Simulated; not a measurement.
Relaxed sheet of LaTeBr:

```
CELL_PARAMETERS angstrom
4.32676 0.00000 0.00000
-2.16338 3.74708 0.00000
0.00000 0.00000 32.00000
ATOMIC_POSITIONS crystal
La 0.00000 0.00000 0.50115
Te 0.33333 0.66667 0.55881
Br 0.33333 0.66667 0.44004
```

Method: DFT PBE+D3(BJ), scalar-relativistic, plane waves, PAW. Settings: cutoff 420 eV, Γ-centred mesh 9×9×1 on the computed 3-atom cell, Gaussian smearing of 0.02 eV; no spin polarisation. The sheet is isolated along c (Coulomb cut-off).

Atoms relax at each strain; gaps are the least on the k mesh and, where one was run, the band path; stress is positive in compression. Unstrained, the thickness is 3.800 Å; its gap was read on the k mesh alone and doesn't compare with the rows, so it is left out.

(1) How does it respond to strain along x (y held)?

Spin-orbit coupling is left out, which matters for the bands of heavy elements. Empty f levels come out too low without a Hubbard U and can form the conduction band's edge or flat bands above it. The sheet is a generated trial structure of the 1H type, which may not exist.

Answers

(1) 
| strain (%) | ΔE (meV/cell) | σxx (N/m) | σyy (N/m) | gap | thickness (Å) |
| --- | --- | --- | --- | --- | --- |
| -2 | 5.9 | 0.60 | 0.26 | 1.69 eV | 3.831 |
| +2 | 6.0 | -0.57 | -0.28 | 1.86 eV | 3.772 |
| +5 | 34.6 | -1.31 | -0.69 | 1.90 eV | 3.733 |

The stresses at ±2 % give C11 = 29 N/m along the strain and C12 = 13 N/m across it. The energy's curvature, (ΔE₊ + ΔE₋)/(ε²·A) with A = 16.21 Å², gives 29 N/m for C11.

Wall times with 3 atoms in the input, where recorded: PBE+D3(BJ) cell relaxation, 22 s; PBE+D3(BJ) relaxation (3 runs), 70 to 85 s each. They ran on 2 threads of Arm Neoverse V1. Launch command: `dft run input.yaml --threads 2 --pin off --max-ram 5632MiB --backend cpu --events-out ev --progress --plain --runs-dir out`. This isn't a like-for-like benchmark. The hosts were shared, and the program was a development build.
